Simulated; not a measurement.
An input:

```yaml
crystal:
  lattice:
    - [-1.90582529, 1.5663648811, 1.3986855614]
    - [1.5663648811, -1.90582529, 1.3986855614]
    - [3.6276661039, 3.6276661039, -2.0204079221]
  atoms:
    - { symbol: Ag, position: [0.958132099, 0.041867901, 1.0] }
    - { symbol: Ag, position: [0.791867901, 0.208132099, 0.5] }
hamiltonian:
  xc: pbe
  pseudopotentials:
    kind: paw
    paw:
      Ag: "pseudopotentials/Ag.paw"
basis:
  ecutwfc: 420
  fft_grid_basis: typed
kpoints:
  mp_grid: { grid: [16, 16, 8], shift: [0, 0, 0] }
magnetization:
  spin_polarized: false
scf:
  occupations: { method: fermi_dirac, width: 0.1 }
  lower_state_search: "off"
output:
  stress: true
```

Terminal output

```
Engine: dft, x86_64-unknown-linux-gnu
Pseudopotentials: kind: paw
Pseudopotential: Ag, paw, valence charge 19, recommended cutoff 420 eV (normal) 
Functional definition: PBE
  parameter kappa = 0.804
  parameter beta = 0.06672455060314922
  exchange = pbe_x(kappa = kappa, mu = beta*pi^2/3)
  correlation = pbe_c(beta = beta)
Crystal: 2 atoms, lattice volume = 32.854 Å³
Basis set: ecut = 420 eV, 651 PW (Γ)
Bands: 23, of which v1, the nominal top of the filled ones, is band 19 counted from 1 (18 counted from 0)
Symmetry: 4 space group operations
Space group: C2/c (ITA 15), of the structure as read, at distance tolerance 3.2e-5 Å
k-points: 554 of 2048
Non-local potential: Ag, projectors of the file, l = 0: 3, l = 1: 2, l = 2: 2, l = 3: 1
PAW form: soft (Blöchl's): semilocal exchange-correlation on the pseudo side does not see the compensation charge
PAW one-centre angular grid: Ag, 590 points (default); XC on 64 Gauss nodes
Initial density: superposition of atomic densities (neutral atoms: chi_scale 0, normalization atom), corrected by the library's trained network
Initial wavefunctions: pseudopotential atomic-orbital guess
Functional: x = pbe(κ = 0.804, μ = 0.2195149727645171), c = pbe(β = 0.06672455060314922)
SCF iter   1: F=—  HF=-15181.021897 eV  |F-HF|=—  |Δ(HF+E_count)|=         —  Δρ=1.38e-3  dr2=1.95e-4  ethr=1.77e-3  ⟨swp⟩=4.4  Hψ=46582  notcnv=0
SCF iter   2: F=—  HF=-15181.022671 eV  |F-HF|=—  |Δ(HF+E_count)|=   7.74e-4  Δρ=8.02e-4  dr2=6.23e-5  ethr=5.14e-7  ⟨swp⟩=3.1  Hψ=30713  notcnv=0
SCF iter   3: F=—  HF=-15181.022808 eV  |F-HF|=—  |Δ(HF+E_count)|=   1.37e-4  Δρ=1.04e-4  dr2=1.97e-6  ethr=1.64e-7  ⟨swp⟩=2.0  Hψ=18474  notcnv=0
SCF iter   4: F=—  HF=-15181.022809 eV  |F-HF|=—  |Δ(HF+E_count)|=   1.62e-6  Δρ=3.00e-5  dr2=1.63e-7  ethr=5.19e-9  ⟨swp⟩=2.0  Hψ=18739  notcnv=0
iter 5 did not close the SCF: its close was put off for the readings that it lacked (scf_convergence_deferred on its scf_iter line)
SCF iter   5: F=-15181.022809 eV  HF=-15181.022809 eV  |F-HF|=1.91e-9  |Δ(HF+E_count)|=   7.26e-8  Δρ=5.84e-6  dr2=1.17e-8  ethr=4.28e-10  ⟨swp⟩=2.1  Hψ=19288  notcnv=0
SCF iter   6: F=-15181.022809 eV  HF=-15181.022809 eV  |F-HF|=1.78e-10  |Δ(HF+E_count)|=  8.02e-10  Δρ=1.29e-6  dr2=3.38e-10  ethr=3.07e-11  ⟨swp⟩=1.8  Hψ=37905  notcnv=0
SCF 1 converged in 6 iterations: F = -15181.022809 eV  dr2 = 3.38e-10
SCF converged after 6 iterations
Free energy (F): -15181.022809 eV
Harris-Foulkes:  -15181.022809 eV  (|F-HF|=1.78e-10)
Internal energy: -15181.002459 eV  (E = F + TS)
E sigma→0 (E₀):  -15181.012634 eV
Entropy (-TS):   -0.020350 eV (-10.175 meV/atom)
Fermi energy:    18.229865 eV
--- Per-component energies (eV) ---
  E_band       = -439.121911
  E_kinetic    = 1056.417216
  E_local      = -4271.946544  (includes V_loc(G=0)·N_el)
  E_nonlocal   = 159.516088
  E_hartree    = 1955.299981
  E_xc         = -370.842348
  E_vxc        = -471.339413  (∫ρ·V_xc dr)
  E_paw        = -7803.650725  (= ΣΔE_a)
  E_vpaw       = -822.369480  (= ΣTr[D̂ρ^β])
  E_aug_tail   = 0.000625  (compensation charges beyond the density's cutoff)
  E_ewald      = -5905.796752
  E_smearing   = -0.020350  (= −TS)
  E_closure    = 0.000000  (closes the sum)
  Σ components = -15181.022809   (vs F -15181.022809, Δ=0.00e0)
--- Stress (GPa, compression-positive) ---
        9.651619      -0.881112      -0.119401
       -0.881112       9.651619      -0.119401
       -0.119401      -0.119401      10.491626
  P = ⅓ Tr σ = 9.9316 GPa (99.316 kbar)
```

Launched by

```sh
dft run input.yaml --threads 1 --pin off --max-ram 3584MiB --backend cpu --events-out ev --progress --plain --runs-dir out
```

On 1 thread of Intel(R) Xeon(R) Platinum 8259CL CPU @ 2.50GHz (Skylake/Cascade Lake) (shared host) this took about 25 s of wall time and 25 s of CPU time.
